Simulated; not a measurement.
Theory: DFT PBE, scalar-relativistic, plane waves, PAW. Settings: cutoff 420 eV, Γ-centred meshes spaced at most about 0.3 Å⁻¹, and about 0.25 Å⁻¹ or finer for metals (2π included), Gaussian smearing. No spin polarisation.

Temperature and zero-point effects are left out.

Two relaxed structures of Si₄IrPd:

A.

```
Si Pd Ir
1.0
     2.03732    1.17625    6.62707
    -2.03732    1.17625    6.62707
     0.00000   -2.35249    6.62707
Si Pd Ir
4 1 1
Direct
  0.62736 0.62736 0.62736
  0.12356 0.12356 0.12356
  0.87644 0.87644 0.87644
  0.37264 0.37264 0.37264
  0.50000 0.50000 0.50000
  0.00000 0.00000 0.00000
```

B.

```
Si Pd Ir
1.0
    -2.86599    2.86599    2.69156
     2.86599   -2.86599    2.69156
     2.86599    2.86599   -2.69156
Si Pd Ir
4 1 1
Direct
  0.89700 0.39700 0.79400
  0.60300 0.10300 0.20600
  0.10300 0.89700 0.50000
  0.39700 0.60300 0.50000
  0.50000 0.50000 0.00000
  0.00000 0.00000 0.00000
```

Problem. Which is lower in energy, and by how much?

Solution. A is lower, by 126 meV/atom. A has space group R-3m (No. 166), 15.9 Å³/atom and no gap on its mesh; B has space group I422 (No. 97), 14.7 Å³/atom and no gap. B holds Si–Si pairs (shortest 2.38 Å); in A the shortest Si–Si distance is 2.82 Å, near bonding range too. The lower one is the more open, so pressure narrows the difference. In A, around Si on its first site lie 3 Ir at 2.48 Å, 1 Pd at 2.53 Å and 6 Si at 2.82–2.89 Å; Pd has 8 Si at 2.50–2.53 Å; around Ir lie 8 Si at 2.46–2.48 Å; 1 more site not described. In B, Si is surrounded by 1 Si at 2.38 Å, 2 Ir at 2.57 Å and 2 Pd at 2.57 Å; Pd is surrounded by 8 Si at 2.57 Å and 2 Ir at 2.69 Å; around Ir lie 8 Si at 2.57 Å and 2 Pd at 2.69 Å. Both come from invented guesses. The lowest form computed isn't among them: it has space group P4/mmm (No. 123), 15.9 Å³/atom and lies 5 meV/atom below the best shown.

These runs have no spin–orbit coupling, which can matter for Ir. Cells relaxed within their symmetry can be saddle points. Some structure types and database cells were kept out of the candidates from the start, so a known form may be missing.
